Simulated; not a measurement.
# RbLuSe2 (NaFeO2 type): other levels of theory at one geometry

The task here is to estimate one member of a computed series from the others.

Computed with an electronic-structure code (DFT at several levels, plane waves, PAW, unless a step's input says otherwise).

3 further runs of the same task are left out: 3 that didn't finish.

**The structure to begin with**

The structure is trigonal, space group R-3m (No. 166). Conventional cell: a = 4.169 Å, b = 4.169 Å, c = 23.929 Å, α = 90.00°, β = 90.00°, γ = 120.00°. Around Rb (site symmetry -3m) lie 6 Se at 3.44 Å. Lu (site symmetry -3m) has 6 Se at 2.86 Å as nearest neighbours. Around Se (site symmetry 3m) lie 3 Lu at 2.86 Å and 3 Rb at 3.44 Å.

Structure file:

```cif
data_structure
_symmetry_space_group_name_H-M 'R-3m:H'
_symmetry_Int_Tables_number 166
_cell_length_a 4.1688
_cell_length_b 4.1688
_cell_length_c 23.9293
_cell_angle_alpha 90.000
_cell_angle_beta 90.000
_cell_angle_gamma 120.000
_cell_volume 360.16
loop_
_atom_site_label
_atom_site_type_symbol
_atom_site_symmetry_multiplicity
_atom_site_Wyckoff_symbol
_atom_site_fract_x
_atom_site_fract_y
_atom_site_fract_z
_atom_site_occupancy
Rb1 Rb 3 b 0.66667 0.33333 0.83333 1
Lu1 Lu 3 a 0.00000 0.00000 0.00000 1
Se1 Se 6 c 0.33333 0.66667 0.93582 1
```

An earlier run at PBE left this cell at 30.013 Å³/atom and 0.01 GPa (10×10×10 mesh), gap on the mesh 1.99 eV.

Levels to run: PBE+SOC; r²SCAN; PBEsol; LDA. Hardware: 2 threads of Intel Xeon 6975P-C (Granite Rapids), shared host.

The first run:

input.yaml reads:

```yaml
crystal:
  lattice:
    - [2.0844236761, 1.2034425705, 7.9764471708]
    - [-2.0844236761, 1.2034425705, 7.9764471708]
    - [0.0, -2.406885141, 7.9764471708]
  atoms:
    - { symbol: Rb, position: [0.5, 0.5, 0.5] }
    - { symbol: Lu, position: [0.0, 0.0, 0.0] }
    - { symbol: Se, position: [0.269151541, 0.269151541, 0.269151541] }
    - { symbol: Se, position: [0.730848459, 0.730848459, 0.730848459] }
basis:
  ecutwfc: 420
  ecutrho_ratio: 4
kpoints:
  mp_grid: { grid: [10, 10, 10] }
hamiltonian:
  xc: pbe
scf:
  occupations: { method: gaussian, width: 0.05 }
output:
  forces: true
  stress: true
  eigenvalues: true
  populations: true
  hubbard: { sites: [{ species: Lu, l: f }] }
  dos: { projected: true, de: 0.02 }
  write_density: true
  write_potential: true
  elf: true
  volumetric_format: npy
magnetization:
  noncollinear: true
  spin_orbit: true
```

The run is started by

```
dft run input.yaml --threads 2 --pin off --max-ram 2662MiB --backend cpu --events-out ev --progress --plain --runs-dir out
```

Among the steps run: PBE+SOC; r²SCAN; PBEsol; LDA.

One of the session's tables, all rows but one given; the rest of the session is left out.

```
  level  gap on the mesh (eV)  pressure (GPa)
    PBE                  1.99             0.0
    LDA                  1.82            -3.9
 PBEsol                  1.90            -2.2
PBE+SOC                  1.83            -0.1
 r²SCAN                     ?               ?
```

Estimate the missing values for r²SCAN.

**Answer.** gap on the mesh (eV): 2.40; pressure (GPa): -0.9. In the column «gap on the mesh (eV)» it is the highest.

The pressure runs from -3.9 GPa (LDA) to 0.0 GPa (PBE); a negative pressure means that level wants a smaller cell, a positive one a larger cell. The gap is widest with r²SCAN (2.40 eV) and narrowest with LDA (1.82 eV). Total energies of different levels have different zeros and can't be compared.

Wall times with 4 atoms in the input: LDA single point, 9.5 s; PBEsol single point, 9.8 s; r2SCAN single point, 20 s; PBE single point, 44 s; PBE single point with spin-orbit coupling, 81 s. They ran on 2 threads of Intel Xeon 6975P-C (Granite Rapids). Each time covers all that its run computed. The machines were shared, and the program was a development build.
